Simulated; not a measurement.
# SrGaSnH: a short molecular-dynamics run

A trajectory of SrGaSnH, a distorted structure with 4 atoms that was not relaxed first: 60 steps of 0.5 fs under a Langevin thermostat and barostat at 600 K and 1 GPa.

Method: DFT PBE, plane waves, PAW, scalar-relativistic, no spin polarisation.

## Step 1: Starting point

The cell holds 4 atoms (GaHSnSr): a = 4.479 Å, b = 4.477 Å, c = 5.186 Å, α = 90.09°, β = 89.90°, γ = 119.98°.

Structure file:

```xyz
4
Lattice="4.4791 0.0015 0.0038 -2.2383 3.8771 -0.0033 0.0044 -0.0019 5.1864" Properties=species:S:1:pos:R:3 pbc="T T T"
Sr    2.2103    3.8227    5.1529
Sn    0.1086    2.6883    2.2335
H     2.2708    1.2770    4.8361
Ga    2.1075    1.4877    3.0575
```

## Step 2: Molecular dynamics

Input file input.yaml:

```yaml
crystal:
  lattice:
    - [4.479123, 0.001501, 0.00378]
    - [-2.238262, 3.877098, -0.003325]
    - [0.004378, -0.001919, 5.186401]
  atoms:
    - { symbol: Sr, position: [0.985249, 0.986086, 0.993456] }
    - { symbol: Sn, position: [0.370339, 0.693445, 0.430811] }
    - { symbol: H, position: [0.670758, 0.329564, 0.932173] }
    - { symbol: Ga, position: [0.661699, 0.38376, 0.589278] }
kpoints:
  mp_grid: { grid: [4, 4, 3] }
magnetization:
  spin_polarized: false
scf:
  occupations: { method: fermi_dirac, width: 0.05 }
hamiltonian:
  pseudopotentials: { kind: paw }
  xc: pbe
basis:
  ecutwfc: 420
md:
  timestep: 0.5
  n_steps: 60
  ensemble: npt_langevin
  temperature: 600.0
  initial_velocities: maxwell_boltzmann
  seed: 56758
  pressure: 1.0
```

Run with:

```bash
$ dft run input.yaml --threads 2 --pin off --max-ram 2560MiB --backend cpu --events-out ev --progress --plain --runs-dir out
```

Output:

```text
Warning: md: disabling space-group detection — thermal motion breaks the input geometry's symmetry, so no spatial operation reduces the k-mesh or symmetrises the density; time reversal is kept, so that k and −k are solved as one point where they differ and the mesh holds both, and exact exchange and, on two spinor components, a DFT+U term hold to it where the run has them: on two components no moment then forms, and a state that bears one, which a typed moment (crystal.atoms[].spin; refused beside efield: under a hybrid functional) reaches, can lie lower, under hf by electronvolts; crystal.symmetry.detect: false (a key that needs symmetry detection or time reversal refuses this as the deck is read) with time_reversal: false beside it drops time reversal too
Warning: RAYON_NUM_THREADS=2 ignored (pool sized by the plan → 2); use --threads N
Engine: dft, aarch64-unknown-linux-gnu
Pseudopotentials: kind: paw
Pseudopotential: Sr, paw, valence charge 10, recommended cutoff 420 eV (normal), Sr.paw
Pseudopotential: Sn, paw, valence charge 14, recommended cutoff 420 eV (normal), Sn.paw
Pseudopotential: H, paw, valence charge 1, recommended cutoff 420 eV (normal), H.paw
Pseudopotential: Ga, paw, valence charge 13, recommended cutoff 420 eV (normal), Ga.paw
Functional definition: PBE
  parameter kappa = 0.804
  parameter beta = 0.06672455060314922
  exchange = pbe_x(kappa = kappa, mu = beta*pi^2/3)
  correlation = pbe_c(beta = beta)
Crystal: 4 atoms, lattice volume = 90.084 Å³
Basis set: ecut = 420 eV (smoothed over ±3.0 %; plane waves to 437.0 eV, density to 1747.9 eV), 1883 PW (Γ), exchange–correlation on 64×64×72 points (8 copies of the dense FFT grid, shifted against one another)
Bands: 23, of which v1, the nominal top of the filled ones, is band 19 counted from 1 (18 counted from 0)
Symmetry: 1 space group operations
k-points: 26 of 48 (time reversal used)
Non-local potential: Sr, projectors of the file, l = 0: 3, l = 1: 2, l = 2: 2
Non-local potential: Sn, projectors of the file, l = 0: 2, l = 1: 2, l = 2: 2, l = 3: 2
Non-local potential: H, projectors of the file, l = 0: 2, l = 1: 1
Non-local potential: Ga, projectors of the file, l = 0: 2, l = 1: 2, l = 2: 3, l = 3: 1
PAW form: soft (Blöchl's): semilocal exchange-correlation on the pseudo side does not see the compensation charge
PAW one-centre angular grid: Sr, 110 points (default); XC on 64 Gauss nodes
PAW one-centre angular grid: Sn, 590 points (default); XC on 64 Gauss nodes
PAW one-centre angular grid: H, 110 points (default); XC on 64 Gauss nodes
PAW one-centre angular grid: Ga, 590 points (default); XC on 64 Gauss nodes
Initial density: superposition of atomic densities (neutral atoms: chi_scale 0, normalization atom), corrected by the library's trained network
Initial wavefunctions: pseudopotential atomic-orbital guess
Functional: x = pbe(κ = 0.804, μ = 0.2195149727645171), c = pbe(β = 0.06672455060314922)
SCF iter   1: F=—  HF=-13368.728595 eV  |F-HF|=—  |Δ(HF+E_count)|=         —  Δρ=1.43e-3  dr2=2.17e-3  ethr=1.77e-3  ⟨swp⟩=7.7  Hψ=3342  notcnv=0
preconditioner: auto → Kerker (q_TF=auto, 2.363 Å⁻¹)  [metal: Δε(μ)=0.050 eV  Ē_g=16.584 eV  σ=0.050 eV  W_gap=0.23  n_scr=20 (ndim 8)  ℏωp=23.5 eV  f_vac=0.000  D(μ)=0.77/eV (n_scr^D=2)]
SCF iter   2: F=—  HF=-13368.728187 eV  |F-HF|=—  |Δ(HF+E_count)|=   4.09e-4  Δρ=9.86e-4  dr2=1.13e-3  ethr=5.71e-6  ⟨swp⟩=2.3  Hψ=1294  notcnv=0
SCF iter   3: F=—  HF=-13368.728135 eV  |F-HF|=—  |Δ(HF+E_count)|=   5.18e-5  Δρ=4.98e-4  dr2=3.62e-4  ethr=2.96e-6  ⟨swp⟩=2.8  Hψ=1143  notcnv=0
SCF iter   4: F=—  HF=-13368.728105 eV  |F-HF|=—  |Δ(HF+E_count)|=   2.94e-5  Δρ=1.81e-4  dr2=2.97e-5  ethr=9.53e-7  ⟨swp⟩=2.0  Hψ=883  notcnv=0
SCF iter   5: F=—  HF=-13368.728088 eV  |F-HF|=—  |Δ(HF+E_count)|=   1.74e-5  Δρ=1.05e-4  dr2=8.58e-6  ethr=7.80e-8  ⟨swp⟩=2.0  Hψ=1058  notcnv=0
SCF iter   6: F=—  HF=-13368.728087 eV  |F-HF|=—  |Δ(HF+E_count)|=   6.61e-7  Δρ=2.56e-5  dr2=1.21e-6  ethr=2.26e-8  ⟨swp⟩=2.0  Hψ=1013  notcnv=0
SCF iter   7: F=—  HF=-13368.728086 eV  |F-HF|=—  |Δ(HF+E_count)|=   1.82e-6  Δρ=7.17e-6  dr2=1.21e-7  ethr=3.19e-9  ⟨swp⟩=2.0  Hψ=729  notcnv=0
SCF iter   8: F=—  HF=-13368.728086 eV  |F-HF|=—  |Δ(HF+E_count)|=   5.03e-9  Δρ=2.62e-6  dr2=1.52e-8  ethr=3.18e-10  ⟨swp⟩=2.0  Hψ=935  notcnv=0
SCF iter   9: F=-13368.728086 eV  HF=-13368.728086 eV  |F-HF|=9.64e-10  |Δ(HF+E_count)|=   1.62e-9  Δρ=1.21e-6  dr2=2.24e-9  ethr=1.05e-11  ⟨swp⟩=5.5  Hψ=2634  notcnv=0
SCF 1 converged in 9 iterations: F = -13368.728086 eV  dr2 = 2.24e-9
md step     0: t =     0.00 fs  T =   450.0 K  F+E_penalty+E_count = -13368.72808559 eV  E_kin = 0.232668 eV  conserved = -13368.16586171 eV  P_inst = 1.2844 GPa  V = 90.0844 Å³  selection 1  (9 SCF iters)
Crystal: 4 atoms, lattice volume = 90.077 Å³
Initial density: handed on by an earlier stage of this run
Initial wavefunctions: those handed on with the density
iter 1 solved again at ethr=8.91e-7 eV; its pass at ethr=3.10e-3 eV (dr2=3.39e-4 eV) is discarded
SCF iter   1: F=—  HF=-13368.723223 eV  |F-HF|=—  |Δ(HF+E_count)|=         —  Δρ=7.26e-4  dr2=4.43e-4  ethr=8.91e-7  ⟨swp⟩=3.4  Hψ=3830  notcnv=0
preconditioner: auto → Kerker (q_TF=auto, 2.363 Å⁻¹)  [metal: Δε(μ)=0.061 eV  Ē_g=16.574 eV  σ=0.050 eV  W_gap=0.27  n_scr=20 (ndim 8)  ℏωp=23.5 eV  f_vac=0.000  D(μ)=0.77/eV (n_scr^D=2)]
SCF iter   2: F=—  HF=-13368.723154 eV  |F-HF|=—  |Δ(HF+E_count)|=   6.87e-5  Δρ=4.41e-4  dr2=1.90e-4  ethr=8.91e-7  ⟨swp⟩=1.0  Hψ=599  notcnv=0
SCF iter   3: F=—  HF=-13368.723101 eV  |F-HF|=—  |Δ(HF+E_count)|=   5.28e-5  Δρ=6.07e-5  dr2=4.06e-6  ethr=4.99e-7  ⟨swp⟩=2.0  Hψ=697  notcnv=0
SCF iter   4: F=—  HF=-13368.723104 eV  |F-HF|=—  |Δ(HF+E_count)|=   2.76e-6  Δρ=1.72e-5  dr2=3.21e-7  ethr=1.07e-8  ⟨swp⟩=2.0  Hψ=933  notcnv=0
SCF iter   5: F=—  HF=-13368.723102 eV  |F-HF|=—  |Δ(HF+E_count)|=   2.06e-6  Δρ=1.27e-5  dr2=1.15e-7  ethr=8.46e-10  ⟨swp⟩=2.2  Hψ=1069  notcnv=0
SCF iter   6: F=—  HF=-13368.723102 eV  |F-HF|=—  |Δ(HF+E_count)|=   6.20e-8  Δρ=4.03e-6  dr2=2.06e-8  ethr=3.03e-10  ⟨swp⟩=2.0  Hψ=821  notcnv=0
SCF iter   7: F=-13368.723102 eV  HF=-13368.723102 eV  |F-HF|=2.11e-10  |Δ(HF+E_count)|=   4.67e-9  Δρ=1.44e-6  dr2=3.27e-9  ethr=1.05e-11  ⟨swp⟩=5.7  Hψ=2583  notcnv=0
SCF 2 converged in 7 iterations: F = -13368.723102 eV  dr2 = 3.27e-9
md step     1: t =     0.50 fs  T =   438.5 K  F+E_penalty+E_count = -13368.72310190 eV  E_kin = 0.226746 eV  conserved = -13368.16583989 eV  P_inst = 1.2575 GPa  V = 90.0773 Å³  selection 1  (7 SCF iters)
Crystal: 4 atoms, lattice volume = 90.063 Å³
iter 1 solved again at ethr=6.95e-7 eV; its pass at ethr=3.10e-3 eV (dr2=2.64e-4 eV) is discarded
SCF iter   1: F=—  HF=-13368.718600 eV  |F-HF|=—  |Δ(HF+E_count)|=         —  Δρ=6.35e-4  dr2=3.44e-4  ethr=6.95e-7  ⟨swp⟩=3.0  Hψ=3833  notcnv=0
preconditioner: auto → Kerker (q_TF=auto, 2.363 Å⁻¹)  [metal: Δε(μ)=0.065 eV  Ē_g=16.572 eV  σ=0.050 eV  W_gap=0.29  n_scr=20 (ndim 8)  ℏωp=23.5 eV  f_vac=0.000  D(μ)=0.77/eV (n_scr^D=2)]
SCF iter   2: F=—  HF=-13368.718547 eV  |F-HF|=—  |Δ(HF+E_count)|=   5.31e-5  Δρ=3.85e-4  dr2=1.46e-4  ethr=6.95e-7  ⟨swp⟩=1.0  Hψ=599  notcnv=0
SCF iter   3: F=—  HF=-13368.718503 eV  |F-HF|=—  |Δ(HF+E_count)|=   4.38e-5  Δρ=5.29e-5  dr2=3.37e-6  ethr=3.85e-7  ⟨swp⟩=2.0  Hψ=695  notcnv=0
SCF iter   4: F=—  HF=-13368.718505 eV  |F-HF|=—  |Δ(HF+E_count)|=   1.75e-6  Δρ=1.44e-5  dr2=2.07e-7  ethr=8.87e-9  ⟨swp⟩=2.0  Hψ=932  notcnv=0
SCF iter   5: F=—  HF=-13368.718505 eV  |F-HF|=—  |Δ(HF+E_count)|=   8.87e-8  Δρ=9.89e-6  dr2=6.79e-8  ethr=5.45e-10  ⟨swp⟩=2.0  Hψ=1067  notcnv=0
SCF iter   6: F=—  HF=-13368.718505 eV  |F-HF|=—  |Δ(HF+E_count)|=   5.38e-8  Δρ=3.39e-6  dr2=1.08e-8  ethr=1.79e-10  ⟨swp⟩=2.0  Hψ=860  notcnv=0
SCF iter   7: F=-13368.718505 eV  HF=-13368.718505 eV  |F-HF|=4.00e-10  |Δ(HF+E_count)|=   4.54e-9  Δρ=1.23e-6  dr2=2.02e-9  ethr=1.05e-11  ⟨swp⟩=5.1  Hψ=2544  notcnv=0
SCF 3 converged in 7 iterations: F = -13368.718505 eV  dr2 = 2.02e-9
md step     2: t =     1.00 fs  T =   437.7 K  F+E_penalty+E_count = -13368.71850463 eV  E_kin = 0.226319 eV  conserved = -13368.16581258 eV  P_inst = 1.2478 GPa  V = 90.0626 Å³  selection 1  (7 SCF iters)
[... from here on, the SCF cycles and remarks between the steps are left out ...]
md step     3: t =     1.50 fs  T =   414.9 K  F+E_penalty+E_count = -13368.71511944 eV  E_kin = 0.214503 eV  conserved = -13368.16579628 eV  P_inst = 1.2352 GPa  V = 90.0415 Å³  selection 1  (7 SCF iters)
md step     4: t =     2.00 fs  T =   363.4 K  F+E_penalty+E_count = -13368.71242183 eV  E_kin = 0.187906 eV  conserved = -13368.16578546 eV  P_inst = 1.2109 GPa  V = 90.0177 Å³  selection 1  (6 SCF iters)
md step     5: t =     2.50 fs  T =   381.3 K  F+E_penalty+E_count = -13368.71042829 eV  E_kin = 0.197139 eV  conserved = -13368.16578028 eV  P_inst = 1.2334 GPa  V = 89.9965 Å³  selection 1  (5 SCF iters)
md step     6: t =     3.00 fs  T =   351.3 K  F+E_penalty+E_count = -13368.71013937 eV  E_kin = 0.181656 eV  conserved = -13368.16577588 eV  P_inst = 1.2279 GPa  V = 89.9876 Å³  selection 1  (5 SCF iters)
md step     7: t =     3.50 fs  T =   324.1 K  F+E_penalty+E_count = -13368.71107239 eV  E_kin = 0.167598 eV  conserved = -13368.16577268 eV  P_inst = 1.2199 GPa  V = 89.9911 Å³  selection 1  (4 SCF iters)
md step     8: t =     4.00 fs  T =   322.7 K  F+E_penalty+E_count = -13368.71184682 eV  E_kin = 0.166840 eV  conserved = -13368.16578031 eV  P_inst = 1.2277 GPa  V = 89.9919 Å³  selection 1  (3 SCF iters)
md step     9: t =     4.50 fs  T =   346.5 K  F+E_penalty+E_count = -13368.71236868 eV  E_kin = 0.179178 eV  conserved = -13368.16578324 eV  P_inst = 1.2547 GPa  V = 89.9868 Å³  selection 1  (4 SCF iters)
md step    10: t =     5.00 fs  T =   372.1 K  F+E_penalty+E_count = -13368.71344364 eV  E_kin = 0.192383 eV  conserved = -13368.16578658 eV  P_inst = 1.2801 GPa  V = 89.9886 Å³  selection 1  (7 SCF iters)
md step    11: t =     5.50 fs  T =   480.7 K  F+E_penalty+E_count = -13368.71543368 eV  E_kin = 0.248554 eV  conserved = -13368.16579230 eV  P_inst = 1.3540 GPa  V = 89.9966 Å³  selection 1  (4 SCF iters)
md step    12: t =     6.00 fs  T =   495.2 K  F+E_penalty+E_count = -13368.71806700 eV  E_kin = 0.256061 eV  conserved = -13368.16578522 eV  P_inst = 1.3677 GPa  V = 90.0072 Å³  selection 1  (3 SCF iters)
md step    13: t =     6.50 fs  T =   521.8 K  F+E_penalty+E_count = -13368.72184731 eV  E_kin = 0.269812 eV  conserved = -13368.16578497 eV  P_inst = 1.3753 GPa  V = 90.0415 Å³  selection 1  (5 SCF iters)
md step    14: t =     7.00 fs  T =   503.4 K  F+E_penalty+E_count = -13368.72726577 eV  E_kin = 0.260273 eV  conserved = -13368.16579505 eV  P_inst = 1.3454 GPa  V = 90.1002 Å³  selection 1  (5 SCF iters)
md step    15: t =     7.50 fs  T =   517.2 K  F+E_penalty+E_count = -13368.73364928 eV  E_kin = 0.267411 eV  conserved = -13368.16581251 eV  P_inst = 1.3372 GPa  V = 90.1649 Å³  selection 1  (5 SCF iters)
```

[end of part 1 of 2]

Cost: the run behind this (4 atoms in its input) took 2.3 min (wall time) on 2 threads (processor not recorded). The program was a development build.
